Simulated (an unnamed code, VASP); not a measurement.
# FeP: VASP beside the unnamed code

Wanted: the spread between two codes on one cell, functional and k mesh. The cell is taken from a series of VASP runs on this material, whose earlier steps may have relaxed, scaled or displaced it; both programs get it as it stands.

Method: plane waves, with VASP 6.6.1 beside it; relaxation of cell and atoms at LDA, DFT+U, in the unnamed code.

## (1) Starting point

Symmetry: Pnma, No. 62, orthorhombic system. The conventional cell has a = 5.016 Å, b = 2.896 Å, c = 5.658 Å, α = 90.00°, β = 90.00°, γ = 90.00°. Fe has 6 P at 2.17 to 2.27 Å nearest. P has 6 Fe at 2.17 to 2.27 Å nearest. Farther neighbours are not listed.

## (2) the unnamed code: relaxation of cell and atoms, LDA, DFT+U

The unnamed code runs on its default PAW (the set named soft_2) files.

The relaxed volume is the usual yardstick between codes: its relative difference is about their pressure difference at one cell divided by the bulk modulus.

File input.yaml:

```yaml
crystal:
  lattice:
    - [5.0155311405, 0.0, 0.0]
    - [0.0, 2.8962646502, 0.0]
    - [0.0, 0.0, 5.6583464642]
  atoms:
    - { symbol: Fe, position: [0.5018262487, 0.75, 0.295101397] }
    - { symbol: Fe, position: [0.4981737513, 0.25, 0.704898603] }
    - { symbol: Fe, position: [0.9981737513, 0.25, 0.795101397] }
    - { symbol: Fe, position: [0.0018262487, 0.75, 0.204898603] }
    - { symbol: P, position: [0.309854303, 0.75, 0.9352055266] }
    - { symbol: P, position: [0.690145697, 0.25, 0.0647944734] }
    - { symbol: P, position: [0.190145697, 0.25, 0.4352055266] }
    - { symbol: P, position: [0.809854303, 0.75, 0.5647944734] }
hamiltonian:
  xc: lda
  pseudopotentials: { kind: paw }
  hubbard: { sites: [{ species: Fe, l: d, u_eff: 5.3 }] }
kpoints:
  mp_grid: { grid: [8, 12, 6] }
scf:
  occupations: { method: methfessel_paxton, width: 0.15 }
relax:
  f_tol: 0.01
  max_steps: 60
  cell: { stress_tol: 0.05 }
output:
  forces: true
  stress: true
```

Launch:

```console
$ dft run input.yaml --threads 4 --pin off --max-ram 9216MiB --backend cpu --events-out ev --progress --plain --runs-dir out
```

Numbers of over 12 decimals in the logs are rounded to 6 here.

The program printed:

```text
Fe: projections on atomic orbitals take those of the free atom [Ne] 3s2 3p6 3d6 4s2, of charge +0.00 (hamiltonian.pseudopotentials.projection_atoms); the dataset's partial waves leave at most 1.1e-6 of an orbital's norm unspanned inside its sphere
P: projections on atomic orbitals take those of the free atom [Ne] 3s2 3p3, of charge +0.00 (hamiltonian.pseudopotentials.projection_atoms); the dataset's partial waves leave at most 1.0e-7 of an orbital's norm unspanned inside its sphere
Engine: dft, aarch64-unknown-linux-gnu
Pseudopotentials: kind: paw
Pseudopotential: Fe, paw, valence charge 16, recommended cutoff 420 eV (normal), Fe.paw
Pseudopotential: P, paw, valence charge 5, recommended cutoff 420 eV (normal), P.paw
Functional definition: SPW92
  exchange = slater_x
  correlation = pw_c
Crystal: 8 atoms, lattice volume = 82.195 Å³
Basis set: ecut = 420 eV, 1619 PW (Γ)
Bands: 51, of which v1, the nominal top of the filled ones, is band 42 counted from 1 (41 counted from 0)
Symmetry: 8 space group operations
Space group: Pnma (ITA 62), of the structure as read, at distance tolerance 4.3e-5 Å
k-points: 140 of 576
Non-local potential: Fe, projectors of the file, l = 0: 3, l = 1: 2, l = 2: 3, l = 3: 1
Non-local potential: P, projectors of the file, l = 0: 2, l = 1: 2, l = 2: 2
PAW form: soft (Blöchl's): semilocal exchange-correlation on the pseudo side does not see the compensation charge
PAW frozen core: Fe, regenerated for the run's functional, and the local potential with it (the file was generated under x = pbe(κ = 0.804, μ = 0.219515), c = pbe(β = 0.066725))
PAW frozen core: P, regenerated for the run's functional, and the local potential with it (the file was generated under x = pbe(κ = 0.804, μ = 0.219515), c = pbe(β = 0.066725))
PAW one-centre angular grid: Fe, 590 points (default); XC on 64 Gauss nodes
PAW one-centre angular grid: P, 110 points (default); XC on 64 Gauss nodes
Initial density: superposition of atomic densities (chi_scale 0.1, normalization cell, long waves of neutral atoms under a Hubbard term (reshape's long-wave potential 0.00 eV rms, cloud 2.39 Å wide))
Initial wavefunctions: pseudopotential atomic-orbital guess
Functional: x = slater, c = lda
SCF iter   1: F=—  HF=-20571.369173 eV  |F-HF|=—  |Δ(HF+E_count)|=         —  Δρ=1.30e-1  dr2=1.88e1  ethr=3.10e-3  ⟨swp⟩=6.8  Hψ=27565  notcnv=0
preconditioner: auto → Kerker (q_TF=auto, 2.738 Å⁻¹)  [metal: Δε(μ)=0.002 eV  Ē_g=7.265 eV  σ=0.150 eV  W_gap=0.01  n_scr=26 (ndim 8)  ℏωp=29.5 eV  f_vac=0.000  D(μ)=5.22/eV (n_scr^D=60)]
SCF iter   2: F=—  HF=-20571.100783 eV  |F-HF|=—  |Δ(HF+E_count)|=   2.68e-1  S|Δr|=    0.00e0  Δρ=1.17e-1  dr2=5.17e0  ethr=3.10e-3  ⟨swp⟩=3.1  Hψ=15377  notcnv=0  defer=356
SCF iter   3: F=—  HF=-20570.356903 eV  |F-HF|=—  |Δ(HF+E_count)|=   7.44e-1  S|Δr|=    0.00e0  Δρ=4.37e-2  dr2=2.10e0  ethr=3.10e-3  ⟨swp⟩=3.0  Hψ=15223  notcnv=0  defer=347
SCF iter   4: F=—  HF=-20570.221130 eV  |F-HF|=—  |Δ(HF+E_count)|=   1.36e-1  S|Δr|=    0.00e0  Δρ=1.92e-2  dr2=2.02e-1  ethr=2.50e-3  ⟨swp⟩=2.2  Hψ=10000  notcnv=0  defer=352
SCF iter   5: F=—  HF=-20570.228490 eV  |F-HF|=—  |Δ(HF+E_count)|=   7.36e-3  S|Δr|=    0.00e0  Δρ=6.16e-3  dr2=1.91e-2  ethr=2.40e-4  ⟨swp⟩=2.9  Hψ=12165  notcnv=0  defer=349
SCF iter   6: F=—  HF=-20570.227913 eV  |F-HF|=—  |Δ(HF+E_count)|=   5.77e-4  S|Δr|=    0.00e0  Δρ=2.07e-3  dr2=3.84e-3  ethr=2.27e-5  ⟨swp⟩=2.9  Hψ=12747  notcnv=0  defer=349
SCF iter   7: F=—  HF=-20570.227547 eV  |F-HF|=—  |Δ(HF+E_count)|=   3.65e-4  S|Δr|=    0.00e0  Δρ=5.44e-4  dr2=1.41e-4  ethr=4.57e-6  ⟨swp⟩=2.0  Hψ=9451  notcnv=0  defer=346
SCF iter   8: F=—  HF=-20570.227551 eV  |F-HF|=—  |Δ(HF+E_count)|=   4.09e-6  S|Δr|=    0.00e0  Δρ=1.32e-4  dr2=8.00e-6  ethr=1.68e-7  ⟨swp⟩=2.2  Hψ=9639  notcnv=0  defer=346
SCF iter   9: F=—  HF=-20570.227549 eV  |F-HF|=—  |Δ(HF+E_count)|=   2.93e-6  S|Δr|=    0.00e0  Δρ=2.20e-5  dr2=2.03e-7  ethr=9.52e-9  ⟨swp⟩=2.3  Hψ=11186  notcnv=0  defer=346
SCF iter  10: F=-20570.227549 eV  HF=-20570.227549 eV  |F-HF|=1.72e-8  |Δ(HF+E_count)|=   6.07e-8  S|Δr|=    0.00e0  Δρ=8.09e-6  dr2=3.87e-8  ethr=1.19e-10  ⟨swp⟩=4.0  Hψ=24863  notcnv=0
SCF 1 converged in 10 iterations: F = -20570.227549 eV  dr2 = 3.87e-8
  greatest PAW one-centre occupation: 1.003 electrons in one spin orbital (limit 2), on the Fe atom at site 3 (counted from 0), in its partial waves of l = 1
relax step   1: F+E_penalty+E_count = -20570.22754856 eV  Δ(F+E_penalty+E_count) = +0.000e0 eV  max|allowed force component| = 1.737e-1 eV/Å  Δτ_max = 0.0000 Å  P = +8.284 GPa  Ω = 82.195 Å³  (10 SCF iters, dr2 threshold 1.00e-7 eV, accepted)
[... from here on, the SCF cycles and remarks between the steps are left out ...]
relax step   2: F+E_penalty+E_count = -20570.28349030 eV  Δ(F+E_penalty+E_count) = -5.594e-2 eV  max|allowed force component| = 1.197e-1 eV/Å  Δτ_max = 0.0055 Å  P = +3.861 GPa  Ω = 83.618 Å³  energy of the carried Pulay correction = -1.599e-3 eV  (7 SCF iters, dr2 threshold 8.00e-7 eV, accepted)
relax step   3: F+E_penalty+E_count = -20570.30284972 eV  Δ(F+E_penalty+E_count) = -1.936e-2 eV  max|allowed force component| = 6.098e-2 eV/Å  Δτ_max = 0.0056 Å  P = +0.157 GPa  Ω = 84.968 Å³  energy of the carried Pulay correction = -3.089e-3 eV  (7 SCF iters, dr2 threshold 8.00e-7 eV, accepted)
relax step   4: F+E_penalty+E_count = -20570.30379169 eV  Δ(F+E_penalty+E_count) = -9.420e-4 eV  max|allowed force component| = 3.510e-2 eV/Å  Δτ_max = 0.0034 Å  P = -0.113 GPa  Ω = 85.115 Å³  energy of the carried Pulay correction = -3.250e-3 eV  (6 SCF iters, dr2 threshold 3.19e-7 eV, accepted)
relax step   5: F+E_penalty+E_count = -20570.30416045 eV  Δ(F+E_penalty+E_count) = -3.688e-4 eV  max|allowed force component| = 1.257e-2 eV/Å  Δτ_max = 0.0043 Å  P = -0.033 GPa  Ω = 85.102 Å³  energy of the carried Pulay correction = -3.236e-3 eV  (6 SCF iters, dr2 threshold 1.29e-7 eV, accepted)
relax step   6: F+E_penalty+E_count = -20570.30415342 eV  Δ(F+E_penalty+E_count) = +7.039e-6 eV  max|allowed force component| = 1.917e-2 eV/Å  Δτ_max = 0.0013 Å  P = +0.048 GPa  Ω = 85.108 Å³  energy of the carried Pulay correction = -3.243e-3 eV  (7 SCF iters, dr2 threshold 1.55e-8 eV, rejected (line search))
relax step   7: F+E_penalty+E_count = -20570.30419738 eV  Δ(F+E_penalty+E_count) = -3.693e-5 eV  max|allowed force component| = 1.544e-3 eV/Å  Δτ_max = 0.0006 Å  P = +0.002 GPa  Ω = 85.104 Å³  energy of the carried Pulay correction = -3.238e-3 eV  (9 SCF iters, accepted)
relax step   8: F+E_penalty+E_count = -20570.30824164 eV  Δ(F+E_penalty+E_count) = -4.044e-3 eV  max|allowed force component| = 1.680e-3 eV/Å  Δτ_max = 0.0000 Å  P = +0.091 GPa  Ω = 85.104 Å³  stress off target by 1.48e-1 GPa  SCF on the basis re-selected at this cell (its energy is not comparable with the rows above)  (7 SCF iters)
relax step   9: F+E_penalty+E_count = -20570.30822405 eV  Δ(F+E_penalty+E_count) = +1.758e-5 eV  max|allowed force component| = 2.183e-4 eV/Å  Δτ_max = 0.0004 Å  P = +0.003 GPa  Ω = 85.148 Å³  energy of the carried Pulay correction = -4.146e-5 eV  (6 SCF iters, dr2 threshold 5.44e-8 eV, accepted)
relax step  10: F+E_penalty+E_count = -20570.30827819 eV  Δ(F+E_penalty+E_count) = -5.413e-5 eV  max|allowed force component| = 2.100e-4 eV/Å  Δτ_max = 0.0000 Å  P = +0.003 GPa  Ω = 85.148 Å³  stress off target by 6.31e-3 GPa  SCF on the basis re-selected at this cell (its energy is not comparable with the rows above)  (5 SCF iters)
basis re-selected at this cell: Δ(F+E_penalty+E_count) = -5.413e-5 eV, ΔP = +0.000 GPa vs the last step (what re-selecting the basis moved, of the pressure what is left beyond the Pulay correction that the steps carried, after the strain that the cell walked since its last selection, with what the two solves' SCF thresholds leave and, on support functions, any second-order correction that the steps lacked; it is no m [...]
SCF converged after 5 iterations
Stability not checked: this state was not tested for a lower state beside it, because cold or Methfessel-Paxton smearing, or corrected tetrahedra, fill the levels in a way that the test cannot read (fill_not_monotonic; see scf.lower_state_search)
Free energy (F): -20570.308278 eV
Harris-Foulkes:  -20570.308278 eV  (|F-HF|=1.46e-11)
Internal energy: -20570.311725 eV  (E = F + TS)
E sigma→0 (E₀):  -20570.309140 eV
Entropy (-TS):   0.003447 eV (0.431 meV/atom)
Fermi energy:    17.307963 eV
--- Per-component energies (eV) ---
  E_band       = -704.966372
  E_kinetic    = 1755.148612
  E_local      = -10214.505605  (includes V_loc(G=0)·N_el)
  E_nonlocal   = 1017.474299
  E_hartree    = 4441.669227
  E_xc         = -735.642570
  E_vxc        = -879.316373  (∫ρ·V_xc dr)
  E_hubbard    = 19.082462  (on-site DFT+U / exact-exchange correction)
  E_vhub       = -38.826264  (the Hubbard potential's part of the band-sum identity)
  E_paw        = -7383.202227  (= ΣΔE_a)
  E_vpaw       = -1228.283243  (= ΣTr[D̂ρ^β])
  E_aug_tail   = 0.003310  (compensation charges beyond the density's cutoff)
  E_ewald      = -9472.414782
  E_core_change = 2.075549  (= ΣΔE_core)
  E_smearing   = 0.003447  (= −TS)
  E_closure    = -0.000000  (closes the sum)
  Σ components = -20570.308278   (vs F -20570.308278, Δ=0.00e0)
--- Forces (eV/Å), atoms counted from 1 ---
  atom   1  Fe    -0.00004768    -0.00000000    -0.00010591
  atom   2  Fe     0.00004768     0.00000000     0.00010591
  atom   3  Fe     0.00004768     0.00000000    -0.00010591
  atom   4  Fe    -0.00004768     0.00000000     0.00010591
  atom   5  P     -0.00015394     0.00000000     0.00020998
  atom   6  P      0.00015394    -0.00000000    -0.00020998
  atom   7  P      0.00015394     0.00000000     0.00020998
  atom   8  P     -0.00015394    -0.00000000    -0.00020998
  max |Σ_I F_I| component: 5.20e-18 eV/Å
--- Stress (GPa, compression-positive) ---
        0.004037      -0.000000       0.000000
       -0.000000       0.006311       0.000000
        0.000000       0.000000      -0.001287
  P = ⅓ Tr σ = 0.0030 GPa (0.030 kbar)
Occupation matrices written to <dir>
--- Relaxed structure (8 steps of the walk, 7 accepted, 2 SCFs on fresh bases) ---
  F+E_penalty+E_count = -20570.30827819 eV   max|allowed force component| = 2.100e-4 eV/Å   (the final SCF, on the basis selected at the relaxed cell)
  cell:  # Å, volume = 85.1481 Å³
    - [5.052300, 0.0, 0.0]
    - [0.0, 2.966632, 0.0]
    - [0.0, 0.0, 5.680966]
  atoms:
    - { symbol: Fe, position: [0.503874, 0.750000, 0.294875] }
    - { symbol: Fe, position: [0.496126, 0.250000, 0.705125] }
    - { symbol: Fe, position: [0.996126, 0.250000, 0.794875] }
    - { symbol: Fe, position: [0.00387424, 0.750000, 0.205125] }
    - { symbol: P, position: [0.312250, 0.750000, 0.934073] }
    - { symbol: P, position: [0.687750, 0.250000, 0.065927] }
    - { symbol: P, position: [0.187750, 0.250000, 0.434073] }
    - { symbol: P, position: [0.812250, 0.750000, 0.565927] }
```

The job ended after 2.2 min (4 threads of Arm Neoverse V1, shared host; peak memory 1.1 GiB).

(Part 1 of 2 ends here.)

[Lines on the potential files, build, host, timing and source positions are cut from VASP's logs without a mark.]

[Logs are printed without paths, hosts, clocks, repeated set-up lines and the standing remarks that a program may print on its own settings, such as how far it seeks lower states.]

[Hosts, paths, dates, database ids (printed as entryN), source tags and the programs' standing remarks are cut or masked in the printed files.]
